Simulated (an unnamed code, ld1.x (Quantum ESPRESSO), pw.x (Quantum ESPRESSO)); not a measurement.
# Equation-of-state test of one ultrasoft potential (H (Z = 1))

ld1.x (Quantum ESPRESSO) 7.5 input, shortened:

```
&input
   title='H', zed=1., rel=1, dft='PW', iswitch=3,
   config='1s1 2p-2'
 /
 &inputp
   pseudotype=3, tm=.true., lloc=-2, rcloc=1.30,
   nlcc=.false.,
   which_augfun='PSQ', rmatch_augfun_nc=.true.
 /
4
1S  1  0   1.00   0.00  1.20  1.55  0.0
1S  1  0   0.00   0.80  1.20  1.55  0.0
2P  2  1  -2.00   0.10  1.65  1.75  0.0
2P  2  1  -2.00   0.70  1.65  1.75  0.0
 &test
   configts(1)='1s1'
 /
```

Atomic tests: cutoffs needed: 10 Ry and 18 Ry (the cutoffs (Ry, on a coarse ladder) from which the occupation-weighted sum of valence levels, in a spherical-Bessel basis at the reference potential, stays within 10 and 1 mRy of its value at 400 Ry); ghost test: no extra level below or beside the all-electron valence levels (s, p, d, f tested) (spherical-Bessel basis up to 400 Ry, 20 bohr box); lowest eigenvalue of the overlap operator: 0.94 (s channel).

Crystal test: diamond H in pw.x 7.5, no spin, 15³ k-points, Fermi–Dirac smearing 0.01 Ry, cutoffs 40/340 Ry. The lattice is a test structure that the element need not adopt, and mesh and smearing are coarse.

pw.x input:

```
&control
  calculation='scf', prefix='x', pseudo_dir='./', outdir='./tmp', tstress=.true., disk_io='none'
/
&system
  ibrav=0, nat=2, ntyp=1, ecutwfc=40, ecutrho=340, nbnd=8,
  occupations='smearing', smearing='fd', degauss=0.01
/
&electrons
  conv_thr=1e-09, mixing_beta=0.4, electron_maxstep=70
/
ATOMIC_SPECIES
H 1.0 H.UPF
CELL_PARAMETERS angstrom
  0.00000000 1.49434911 1.49434911
  1.49434911 0.00000000 1.49434911
  1.49434911 1.49434911 0.00000000
ATOMIC_POSITIONS crystal
H 0.0000 0.0000 0.0000
H 0.2500 0.2500 0.2500
K_POINTS automatic
15 15 15 0 0 0
```

```bash
pw.x < H.scf.in > H.scf.out
```

Q: How does the run end?

A: Failed: no self-consistency to 1e-9 Ry within 70 iterations. The largest radius (1.75 bohr) exceeds half the bond length (1.22 bohr), so the spheres overlap, which is one possible source of error among others. The log shows:

```
     number of Kohn-Sham states=            8
     kinetic-energy cutoff     =      40.0000  Ry
     charge density cutoff     =     340.0000  Ry
     scf convergence threshold =      1.0E-09
     Exchange-correlation= PW
     number of k points=   120  Fermi-Dirac smearing, width (Ry)=  0.0100
     iteration #  1     ecut=    40.00 Ry     beta= 0.40
     total energy              =      -2.20176324 Ry
     estimated scf accuracy    <       0.00613100 Ry
     iteration #  2     ecut=    40.00 Ry     beta= 0.40
     total energy              =      -2.20309755 Ry
     estimated scf accuracy    <       0.00212808 Ry
     iteration #  3     ecut=    40.00 Ry     beta= 0.40
     total energy              =      -2.19097699 Ry
     estimated scf accuracy    <       0.00042073 Ry
     iteration #  4     ecut=    40.00 Ry     beta= 0.40
     negative rho (up, down):  1.838E-03 0.000E+00
     total energy              =      -2.19793541 Ry
     estimated scf accuracy    <       0.00547965 Ry
     [... 62 iterations left out ...]
     iteration # 67     ecut=    40.00 Ry     beta= 0.40
     negative rho (up, down):  9.291E-03 0.000E+00
     total energy              =      -2.20713565 Ry
     estimated scf accuracy    <       0.00001510 Ry
     iteration # 68     ecut=    40.00 Ry     beta= 0.40
     negative rho (up, down):  9.304E-03 0.000E+00
     total energy              =      -2.20713683 Ry
     estimated scf accuracy    <       0.00001033 Ry
     iteration # 69     ecut=    40.00 Ry     beta= 0.40
     negative rho (up, down):  8.693E-03 0.000E+00
     total energy              =      -2.20710357 Ry
     estimated scf accuracy    <       0.00001083 Ry
     iteration # 70     ecut=    40.00 Ry     beta= 0.40
     negative rho (up, down):  8.713E-03 0.000E+00
     total energy              =      -2.20712229 Ry
     estimated scf accuracy    <       0.00000095 Ry
     convergence NOT achieved after  70 iterations: stopping
     Message from routine punch:
     Nothing written, as per user request (disk_io='none')
```
